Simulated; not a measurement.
# linear V chain, moments started antiparallel: period, moment and channels by functional, part 2 of 4

Wanted: the relaxed geometry and the open channels of the linear V chain, moments started antiparallel, by several methods.

DFT PBE, plane waves, PAW; relaxation of a chain's period (the session's first sound run).

So far, absolute moment (μB): step 2 (relaxation of atoms and period, level PBE, cutoff 420 eV) 4.77.

## Step 3: Bands of the perfect wire, level PBE, cutoff 420 eV

This step: DFT PBE, plane waves, PAW; channels and complex bands of a perfect chain.

At the relaxed period the Bloch states of the perfect chain are found at each energy: those that move forward count the open channels, and those that decay describe how a disturbance dies away inside the wire itself. An energy step of 0.035 eV is under the 0.039 eV that the program asks for its thermal average at 300 K.

Contents of input.yaml:

```yaml
crystal:
  lattice:
    - [7.5, 0.0, 0.0]
    - [0.0, 7.5, 0.0]
    - [0.0, 0.0, 4.4228682948]
  atoms:
    - { symbol: V, position: [0.5, 0.5, 0.0], spin: 1.74 }
    - { symbol: V, position: [0.5, 0.5, 0.5], spin: -1.74 }
magnetization:
  spin_polarized: true
kpoints:
  mp_grid: { grid: [1, 1, 19] }
  band_path: { path: ["Γ", Z], npoints: 60 }
scf:
  occupations: { method: fermi_dirac, width: 0.05 }
hamiltonian:
  xc: pbe
output:
  transmission:
    e_range: [-2, 2]
    de: 0.035
    kmesh: [1, 1]
    reduced_basis: true
    leads: [[0, 0]]
  dos: { projected: true, e_range: [-6, 4] }
  write_potential: true
  write_density: true
  volumetric_format: npy
  elf: true
```

Launch:

```sh
$ dft run input.yaml --threads 4 --pin off --max-ram 8192MiB --backend cpu --events-out ev --progress --plain --runs-dir out
```

Numbers of over 12 decimals in the logs are rounded to 6 here.

The log of the run:

```text
[...]
Crystal: 2 atoms, lattice volume = 248.786 Å³
Basis set: ecut = 420 eV, 4935 PW (Γ)
Bands: 19, of which v1, the nominal top of the filled ones, is band 13 counted from 1 (12 counted from 0)
Symmetry: 16 space group operations
[...]
k-points: 10 of 19
[...]
Starting moments: Σ|m| = 3.48 μB on 2 of 2 sites
[...]
SCF iter   1: F=—  HF=-5813.464504 eV  |F-HF|=—  |Δ(HF+E_count)|=         —  Δρ=2.42e-2 (↑2.42e-2 ↓2.42e-2)  dr2=5.62e0  dr2_m=6.25e-1  M=0.000 μB ∫|m|=4.631 μB  β_m=0.30  ethr=3.10e-3  ⟨swp⟩=6.1  Hψ=888  notcnv=0  defer=1
[...]
SCF iter  12: F=-5817.128021 eV  HF=-5817.128021 eV  |F-HF|=1.58e-10  |Δ(HF+E_count)|=   4.80e-9  Δρ=7.43e-7 (↑7.43e-7 ↓7.43e-7)  dr2=1.24e-9  dr2_m=6.78e-10  M=0.000 μB ∫|m|=4.773 μB  ethr=1.87e-10  ⟨swp⟩=3.3  Hψ=578  notcnv=0
SCF 1 converged in 12 iterations: F = -5817.128021 eV  dr2 = 1.24e-9
[...]
transmission: 12 of 72 steps passed
transmission: 18 of 72 steps passed
[...]
transmission: 72 of 72 steps passed
Symmetry: 8 space group operations
[...]
the translation (0, 0, 0.5) carries every atom to within crystal.symmetry.tolerance of an atom of its element with the starting moment reversed, but both spin channels are solved: the run starts from a saved state that isn't shown to keep it, or this solve from the single point that its walk made first
[...]
SCF iter  11: F=-5817.149286 eV  HF=-5817.149286 eV  |F-HF|=1.29e-8  |Δ(HF+E_count)|=  1.55e-11  Δρ=1.47e-6 (↑9.54e-7 ↓1.47e-6)  dr2=1.41e-8  dr2_m=1.09e-9  M=0.000 μB ∫|m|=4.718 μB  ethr=5.47e-11  ⟨swp⟩=1.0  Hψ=1108  notcnv=0
SCF 2 converged in 11 iterations: F = -5817.149286 eV  dr2 = 1.41e-8
[...]
SCF iter   2: F=-5817.149286 eV  HF=-5817.149286 eV  |F-HF|=7.97e-9  |Δ(HF+E_count)|=  5.59e-10  Δρ=1.05e-6 (↑8.21e-7 ↓1.05e-6)  dr2=9.00e-9  dr2_m=5.12e-10  M=0.000 μB ∫|m|=4.718 μB  ethr=5.41e-11  ⟨swp⟩=2.6  Hψ=629  notcnv=0
SCF 3 converged in 2 iterations: F = -5817.149286 eV  dr2 = 9.00e-9
transmission: 12 of 72 steps passed
transmission: 18 of 72 steps passed
[...]
transmission: 72 of 72 steps passed
[...]
SCF iter   4: F=—  HF=-5817.149022 eV  |F-HF|=—  |Δ(HF+E_count)|=   6.93e-4  Δρ=1.84e-4 (↑1.84e-4 ↓1.83e-4)  dr2=1.55e-4  dr2_m=2.43e-5  M=-0.000 μB ∫|m|=4.720 μB  ethr=3.85e-6  ⟨swp⟩=1.0  Hψ=1220  notcnv=0
an SCF along what the orbitals of the run's state read of its open shells (or to have them read: on a GPU, or by another smearing), with 8 of the crystal's symmetry operations and the antiferromagnet's anti-translation given up, reached no lower state that the run goes on to. This is no proof of a minimum
WARN: The output density's exchange-correlation potential varies sharply where the density is thin. Do not read a vacuum level from v_tot or v_xc, or from such a field of the output density. On a cell that repeats whose density bears no net charge and no dipole along the vacuum's axis use v_es (v_loc + v_h of the components); under efield.dipole_correction with no amplitude use v_es + v_field, which holds any externa [...]
NSCF: frozen V_eff on 61 k-points
[...]
SCF converged after 2 iterations
Stability not told: the SCF's own minimisation came to no verdict on its close; the lowest value that the minimisation read is 4.5e-2 (residual 7.7e-6): no lower mode is shown, and none is ruled out
Magnetization: 0.0002 μB (13.0001 up, 12.9999 down)
Absolute magnetization: 4.7179 μB (∫|ρ↑−ρ↓|, with the PAW one-centre terms)
[...]
Per-site moments (μB) at R_I (Å): [(1.723388, 0.912217), (-1.723251, 0.912217)]
Free energy (F): -5817.149286 eV
[...]
Internal energy: -5817.109951 eV  (E = F + TS)
E sigma→0 (E₀):  -5817.129619 eV
Entropy (-TS):   -0.039335 eV (-19.667 meV/atom)
Fermi energy:    -1.405350 eV
[...]
--- Band table (eV; the first three rows and the last of 20) ---
  k-point 0 ↑: bands = [... 9 lower, -2.9654, -2.9654, -2.6592, -2.0604, -1.3965, 0.0938, 0.0938, 0.2851, ... 2 higher]
  k-point 1 ↑: bands = [... 9 lower, -2.9473, -2.9473, -2.6395, -2.0548, -1.3902, 0.0874, 0.0874, 0.2779, ... 2 higher]
  k-point 2 ↑: bands = [... 9 lower, -2.8938, -2.8938, -2.5806, -2.0382, -1.3716, 0.0655, 0.0655, 0.2567, ... 2 higher]
  k-point 9 ↓: bands = [... 9 lower, -1.9498, -1.8837, -1.8239, -1.1665, -1.1270, -0.8992, -0.7511, -0.7511, ... 2 higher]
--- Transmission ---
  basis      : 497 plane waves across, 6 finite elements along
  points     : 1, standing for a mesh of 1 x 1
  filling    : by the input's occupations and mesh, since the crystals that have channels conduct as metals do. If one of these is a semiconductor, that mesh has misplaced its level
  energies   : 115 from -2.000000 to 1.990000 eV about the Fermi level, 0.035000 eV apart; the leads are filled to 0.000000 eV, and channels, transmission and decay are at -0.005000 eV
  crystal 0  : V2, at the sites [0, 0], period 4.4229 Å: whole cells are its period
    offset         : up to 0.0000 Å between an atom of the period and one for which it stands
    filled         : 18.1 meV under the level at which it is neutral
    channels       : 1.000000e0 up, 1.000000e0 down
    conductance    : 1.9497e14 S/m² at 300 K; may be off by some 0.1 % by where its bands' edges are placed, 12.2 % from the distance to neutral
```

The job ended after 87 s (4 threads of Arm Neoverse V2, shared host; peak memory 0.65 GiB).

Reading the cycles: dr2 is the Hartree energy of the density residual (eV), the measure of convergence; HF is the Harris–Foulkes estimate of the energy, which meets the free energy F at convergence.

This step gave:

```
energy at zero smearing                                   : -5817.1296 eV
absolute moment                                           : 4.718 μB
channels at the energy nearest the Fermi level, spin up   : 1
channels at the energy nearest the Fermi level, spin down : 1
conductance of the lead as this run defines it            : 1.415 G₀
band gap                                                  : 0 eV
```

Table of open channels of the lead by energy, zero at the Fermi level:

```csv
energy (eV),spin up,spin down
-2.00,1,1
-1.90,1,1
-1.79,1,1
-1.69,1,1
-1.58,1,1
-1.48,3,3
-1.37,3,3
-1.23,4,4
-1.12,4,4
-1.02,4,4
-0.92,4,4
-0.81,4,4
-0.70,4,4
-0.60,5,5
-0.49,3,3
-0.39,1,1
-0.28,1,1
-0.18,1,1
-0.07,1,1
-0.01,1,1
0.07,2,2
0.17,2,2
0.28,2,2
0.38,0,0
0.48,1,1
0.59,1,1
0.69,3,3
0.80,3,3
0.91,3,3
1.01,3,3
1.11,3,3
1.22,3,3
1.36,3,3
1.47,4,4
1.57,2,2
1.68,2,2
1.78,2,2
1.89,2,2
1.99,2,2
```

Spin up; the slowest values at each energy, most degenerate partners merged, listed up to 1.5 1/Å. Im kz of the slowest decaying states against energy, zero at the Fermi level:

```csv
energy (eV),decay 1 (Å⁻¹),decay 2 (Å⁻¹),decay 3 (Å⁻¹),decay 4 (Å⁻¹)
-2.0000,0.360,0.461,0.884,1.00
-1.7550,0.243,0.378,0.819,0.955
-1.5100,0.270,0.743,0.901,1.05
-1.2650,0.0561,0.651,0.842,1.02
-0.9850,0.507,0.764,0.978,1.11
-0.7400,0.278,0.683,0.942,1.08
-0.4950,0.0576,0.581,0.905,1.05
-0.2500,0.0714,0.140,0.307,0.438
-0.0050,0.0929,0.109,0.162,0.413
0.2400,0.0966,0.154,0.455,0.778
0.4850,0.105,0.111,0.309,0.464
0.7650,0.117,0.399,0.445,0.666
1.0100,0.116,0.382,0.437,0.601
1.2550,0.106,0.261,0.433,0.518
1.5000,0.0301,0.0818,0.365,0.405
1.7450,0.0089,0.200,0.332,0.340
```

Spin down; the slowest values at each energy, most degenerate partners merged, listed up to 1.5 1/Å. The Im kz of the slowest decaying states by energy, zero at the Fermi level:

```csv
energy (eV),decay 1 (Å⁻¹),decay 2 (Å⁻¹),decay 3 (Å⁻¹),decay 4 (Å⁻¹)
-2.0000,0.360,0.461,0.884,1.00
-1.7550,0.243,0.378,0.819,0.955
-1.5100,0.270,0.743,0.901,1.05
-1.2650,0.0562,0.651,0.842,1.02
-0.9850,0.507,0.764,0.978,1.11
-0.7400,0.277,0.683,0.942,1.08
-0.4950,0.0576,0.581,0.905,1.05
-0.2500,0.0714,0.140,0.307,0.438
-0.0050,0.0929,0.110,0.162,0.413
0.2400,0.0966,0.154,0.455,0.778
0.4850,0.105,0.111,0.309,0.464
0.7650,0.117,0.399,0.446,0.666
1.0100,0.116,0.382,0.437,0.601
1.2550,0.106,0.262,0.433,0.518
1.5000,0.0294,0.0818,0.365,0.405
1.7450,0.00905,0.200,0.332,0.340
```

The electronic bands at the labelled points (eV, zero at the Fermi level):

```csv
point,up 12,up 13,up 14,up 15,down 12,down 13,down 14,down 15
Γ,-1.25,-0.66,0.01,1.50,-1.25,-0.66,0.01,1.50
halfway,-0.81,-0.54,0.13,1.27,-0.81,-0.54,0.13,1.27
Z,-0.42,0.28,0.31,0.42,-0.42,0.28,0.32,0.42
```

Spin density in the ca plane at fractional y = 0.500, with atoms of V within 0.2 Å of it.

Values in e/Å³, 23 rows by 14 columns, each cell a mean:
```
 0.0  0.0  0.0  0.0  0.0  0.0  0.0  0.0  0.0  0.0  0.0  0.0  0.0  0.0
 0.0  0.0  0.0  0.0  0.0  0.0  0.0  0.0  0.0  0.0  0.0  0.0  0.0  0.0
 0.0  0.0  0.0  0.0  0.0  0.0  0.0  0.0  0.0  0.0  0.0  0.0  0.0  0.0
 0.0  0.0  0.0  0.0  0.0  0.0  0.0  0.0  0.0  0.0  0.0  0.0  0.0  0.0
 0.0  0.0  0.0  0.0  0.0  0.0  0.0  0.0  0.0  0.0  0.0  0.0  0.0  0.0
 0.0  0.0  0.0  0.0  0.0  0.0  0.0  0.0  0.0  0.0  0.0  0.0  0.0  0.0
 0.0  0.0  0.0  0.0  0.0  0.0  0.0  0.0  0.0  0.0  0.0  0.0  0.0  0.0
 0.1  0.1  0.0  0.0  0.0  0.0 -0.1 -0.1 -0.1  0.0  0.0  0.0  0.0  0.1
 0.2  0.2  0.1  0.0  0.0 -0.1 -0.2 -0.2 -0.2 -0.1  0.0  0.0  0.1  0.2
 0.7  0.5  0.2  0.0 -0.1 -0.3 -0.6 -0.7 -0.5 -0.2  0.0  0.1  0.3  0.6
 1.8  1.0  0.3  0.0 -0.1 -0.5 -1.4 -1.8 -1.0 -0.3  0.0  0.1  0.5  1.3
 2.2  1.2  0.3  0.0 -0.1 -0.5 -1.7 -2.2 -1.2 -0.3  0.0  0.1  0.6  1.6
 1.1  0.7  0.2  0.0 -0.1 -0.4 -0.9 -1.1 -0.7 -0.2  0.0  0.1  0.4  0.9
 0.4  0.3  0.1  0.0 -0.1 -0.2 -0.3 -0.4 -0.3 -0.1  0.0  0.1  0.2  0.3
 0.1  0.1  0.0  0.0  0.0 -0.1 -0.1 -0.1 -0.1  0.0  0.0  0.0  0.1  0.1
 0.0  0.0  0.0  0.0  0.0  0.0  0.0  0.0  0.0  0.0  0.0  0.0  0.0  0.0
 0.0  0.0  0.0  0.0  0.0  0.0  0.0  0.0  0.0  0.0  0.0  0.0  0.0  0.0
 0.0  0.0  0.0  0.0  0.0  0.0  0.0  0.0  0.0  0.0  0.0  0.0  0.0  0.0
 0.0  0.0  0.0  0.0  0.0  0.0  0.0  0.0  0.0  0.0  0.0  0.0  0.0  0.0
 0.0  0.0  0.0  0.0  0.0  0.0  0.0  0.0  0.0  0.0  0.0  0.0  0.0  0.0
 0.0  0.0  0.0  0.0  0.0  0.0  0.0  0.0  0.0  0.0  0.0  0.0  0.0  0.0
 0.0  0.0  0.0  0.0  0.0  0.0  0.0  0.0  0.0  0.0  0.0  0.0  0.0  0.0
 0.0  0.0  0.0  0.0  0.0  0.0  0.0  0.0  0.0  0.0  0.0  0.0  0.0  0.0
```
Columns run along c (4.4 Å), rows up along a (7.5 Å). Atoms in or near the plane, at fractional coordinates: V at (0.00, 0.50), V at (0.50, 0.50).

Electrostatic potential energy in the ca plane at fractional y = 0.500, with atoms of V within 0.2 Å of it. With pseudopotentials it is smooth inside the atoms' cores, unlike the true potential.

Ten even steps from '_' (-31 eV) to '@' (3 eV), each cell a mean:
```
@@@@@@@@@@@@@@@@@@@@@@@@@@@@
@@@@@@@@@@@@@@@@@@@@@@@@@@@@
@@@@@@@@@@@@@@@@@@@@@@@@@@@@
@@@@@@@@@@@@@@@@@@@@@@@@@@@@
@@@@@@@@@@@@@@@@@@@@@@@@@@@@
@@@@@@@@@@@@@@@@@@@@@@@@@@@@
@@@@@@@@@@@@@@@@@@@@@@@@@@@@
##%%%%@@%%%%####%%%%@@%%%%##
--++##%%%%**==--++##%%%%**==
____--##**::______--****::__
::__..++==__....__..++--__..
--____++--__..::____++--__..
____::**++________::**++..__
..::++####==....::**####==..
**##%%%%%%%%##**##%%%%%%%%##
%%%%@@@@@@@@%%%%%%@@@@@@@@%%
@@@@@@@@@@@@@@@@@@@@@@@@@@@@
@@@@@@@@@@@@@@@@@@@@@@@@@@@@
@@@@@@@@@@@@@@@@@@@@@@@@@@@@
@@@@@@@@@@@@@@@@@@@@@@@@@@@@
@@@@@@@@@@@@@@@@@@@@@@@@@@@@
@@@@@@@@@@@@@@@@@@@@@@@@@@@@
@@@@@@@@@@@@@@@@@@@@@@@@@@@@
```
Columns run along c (4.4 Å; values clipped at the 3rd and 97th percentile), rows up along a (7.5 Å). Atoms in or near the plane, at fractional coordinates: V at (0.00, 0.50), V at (0.50, 0.50).

ELF of down spins in the ca plane at fractional y = 0.500, with atoms of V within 0.2 Å of it. It is the smooth field of the valence electrons, not physical close to the nuclei.

Ten even steps from '_' (0.01) to '@' (0.79), each cell a mean:
```
________..::++**==..________
________..::====--::..______
______..::--------::::..____
____..----==----==----::..__
__..--==++==========++==::..
__..==****++======++**++--..
__..==****==------++**++::__
____::++++--::::--==++==..__
--....====--====----==--..::
@@##------++##%%##==--::==%%
@@@@++::--**%%%%%%++----##@@
@@@@**::--##%%%%%%++::--%%@@
@@%%==::--**%%%%##==--::**@@
**==::--====++**++--==::::++
____::++++--::::--==++==..__
____--****==--::--++**++::__
__..==****++==--==++**++--..
__..--++++========++++==::..
__..::--==============--..__
____..::------------::....__
______....::--==--::..______
________..::==++--::________
__________::**##==..________
```
Columns run along c (4.4 Å), rows up along a (7.5 Å). Atoms in or near the plane, at fractional coordinates: V at (0.00, 0.50), V at (0.50, 0.50).

By hand: the program gives 1.9497 × 10^14 S/m² over the cell's cross-section of 56.25 Å² = 5.625 × 10^-19 m², so one cell conducts 1.097 × 10^-4 S. Divided by G0 = 2e²/h = 7.748 × 10^-5 S this is 1.42 G0, a resistance of 9.12 kΩ.

At the computed energy nearest the Fermi level there are 1 spin-up and 1 spin-down channels, and the thermal average gives 1.42 G₀.

## Step 4: The relaxed wire, cutoff 500 eV

This step: DFT r2SCAN, plane waves, PAW; relaxation of a chain's period.

The relaxation is repeated under another functional. r2SCAN also reads the kinetic-energy density; it often gives larger moments and wider gaps than PBE, at a higher cost. Against the first PBE run of this kind, the cutoff is 500 eV against 420.

input.yaml, the sections that differ from step 3:

```yaml
crystal:
  lattice:
    - [7.5, 0.0, 0.0]
    - [0.0, 7.5, 0.0]
    - [0.0, 0.0, 5.814]
  atoms:
    - { symbol: V, position: [0.5, 0.5, 0.0], spin: 3.0 }
    - { symbol: V, position: [0.5, 0.5, 0.5], spin: -3.0 }
kpoints:
  mp_grid: { grid: [1, 1, 14] }
hamiltonian:
  xc: r2scan
relax:
  cell: { fix: [a, b, alpha, beta, gamma] }
  max_steps: 60
# magnetization, scf: as in step 3
# output: removed
```

The log of the run:

```text
[...]
Crystal: 2 atoms, lattice volume = 327.038 Å³
Basis set: ecut = 500 eV, 8373 PW (Γ), exchange–correlation on 240×240×180 points (64 copies of the dense FFT grid, shifted against one another)
Bands: 20, of which v1, the nominal top of the filled ones, is band 13 counted from 1 (12 counted from 0)
Symmetry: 16 space group operations
[...]
0.000000      -0.358531       0.000000
        0.000000       0.000000      -0.000299
  P = ⅓ Tr σ = -0.2391 GPa (-2.391 kbar)
--- Relaxed structure (6 steps of the walk, 6 accepted, 1 SCFs on fresh bases) ---
[...]
cell:  # Å, volume = 273.0840 Å³
    - [7.5, 0.0, 0.0]
    - [0.0, 7.5, 0.0]
    - [0.0, 0.0, 4.854827]
  atoms:
    - { symbol: V, position: [0.5, 0.5, 0.0] }
    - { symbol: V, position: [0.5, 0.5, 0.5] }
[key lines of the parts left out:]
SCF converged after 12 iterations
Magnetization: 0.0000 μB (13.0000 up, 13.0000 down)
Free energy (F): -5826.990988 eV
Fermi energy:    -1.317850 eV
```

It took 50 s on 4 threads; peak memory 1.3 GiB; 3.2 min of CPU time.

The steps of the relaxation:

```csv
step,energy less that of the first step (eV),largest force component (eV/Å),pressure (GPa),volume (Å³)
1,0.0000,0.0000,-0.66,327.04
2,-0.0679,0.0000,-0.62,318.69
3,-0.1805,0.0000,-0.55,302.75
4,-0.2642,0.0000,-0.43,286.81
5,-0.2933,0.0000,-0.19,270.86
6,-0.2942,0.0000,-0.23,273.08
7*,-0.2923,0.0000,-0.24,273.08
```

Relaxation steps marked * repeat the geometry before them on a plane-wave basis chosen anew for their cell, so energy and pressure can jump there.

Forces are held to the 16 operations that the run works with; a distortion that breaks them can't arise in this run.

```csv
cell as run,before,after,change
c (Å),5.814,4.855,-16.5 %
```

Final coordinates:

```
V
1.0
     7.50000    0.00000    0.00000
     0.00000    7.50000    0.00000
     0.00000    0.00000    4.85483
V
2
Direct
  0.50000 0.50000 0.00000
  0.50000 0.50000 0.50000
```

The cell's length comes to 4.855 Å, +9.8 % against the first run, with an absolute moment of 6.54 μB a cell. That is -16 % against the start, more than a small adjustment.

## Step 5: Bands of the perfect wire, level r2SCAN, cutoff 500 eV

This step: DFT r2SCAN, plane waves, PAW; channels and complex bands of a perfect chain.

The channels are counted again under r2SCAN, at the period that it gave. Its window is narrower, to save time.

Contents of input.yaml:

```yaml
crystal:
  lattice:
    - [7.5, 0.0, 0.0]
    - [0.0, 7.5, 0.0]
    - [0.0, 0.0, 4.8548274679]
  atoms:
    - { symbol: V, position: [0.5, 0.5, 0.0], spin: 2.53 }
    - { symbol: V, position: [0.5, 0.5, 0.5], spin: -2.53 }
magnetization:
  spin_polarized: true
kpoints:
  mp_grid: { grid: [1, 1, 17] }
  band_path: { path: ["Γ", Z], npoints: 60 }
scf:
  occupations: { method: fermi_dirac, width: 0.05 }
hamiltonian:
  xc: r2scan
output:
  transmission:
    e_range: [-0.7, 0.7]
    de: 0.035
    kmesh: [1, 1]
    reduced_basis: true
    leads: [[0, 0]]
  dos: { projected: true, e_range: [-6, 4] }
```

The log of the run:

```text
[...]
Crystal: 2 atoms, lattice volume = 273.084 Å³
Basis set: ecut = 500 eV, 6945 PW (Γ), exchange–correlation on 240×240×144 points (64 copies of the dense FFT grid, shifted against one another)
Bands: 20, of which v1, the nominal top of the filled ones, is band 13 counted from 1 (12 counted from 0)
Symmetry: 16 space group operations
[...]
k-points: 9 of 17
[...]
filling    : by a second SCF (8 iterations) under fermi_dirac of width 0.025852 eV on a mesh of 1 x 1 x 49, whose Fermi level is -1.302358 eV
[...]
crystal 0  : V2, at the sites [0, 0], period 4.8548 Å: whole cells are its period
[...]
filled         : 0.4 meV over the level at which it is neutral
    channels       : 0.000000e0 up, 0.000000e0 down
[...]
slowest decay  : 0.0154 /Å at (0.0000, 0.0000)
[key lines of the parts left out:]
SCF converged after 2 iterations
Magnetization: 0.0000 μB (13.0000 up, 13.0000 down)
Free energy (F): -5826.997676 eV
Fermi energy:    -1.300906 eV
```

The job ended after 4.3 min (4 threads; peak memory 1.2 GiB).

The open channels of the lead by energy, zero at the Fermi level:

```csv
energy (eV),spin up,spin down
-0.700,1,1
-0.630,1,1
-0.560,1,1
-0.490,1,1
-0.420,1,1
-0.350,1,1
-0.315,1,1
-0.245,1,1
-0.175,1,1
-0.105,1,1
-0.035,0,0
0.000,0,0
0.035,0,0
0.105,1,1
0.175,1,1
0.245,1,1
0.315,1,1
0.350,1,1
0.420,1,1
0.490,1,1
0.560,1,1
0.630,2,2
0.700,2,2
```

At the computed energy nearest the Fermi level there are 0 spin-up and 0 spin-down channels, and the thermal average gives 0.328 G₀; the gap is 0.08 eV.

(Continued in part 3 of 4.)

[Logs are printed without paths, hosts, clocks, repeated set-up lines and the standing remarks that a program may print on its own settings, such as how far it seeks lower states.]

[Hosts, paths, dates, database ids (printed as entryN), source tags and the programs' standing remarks are cut or masked in the printed files.]
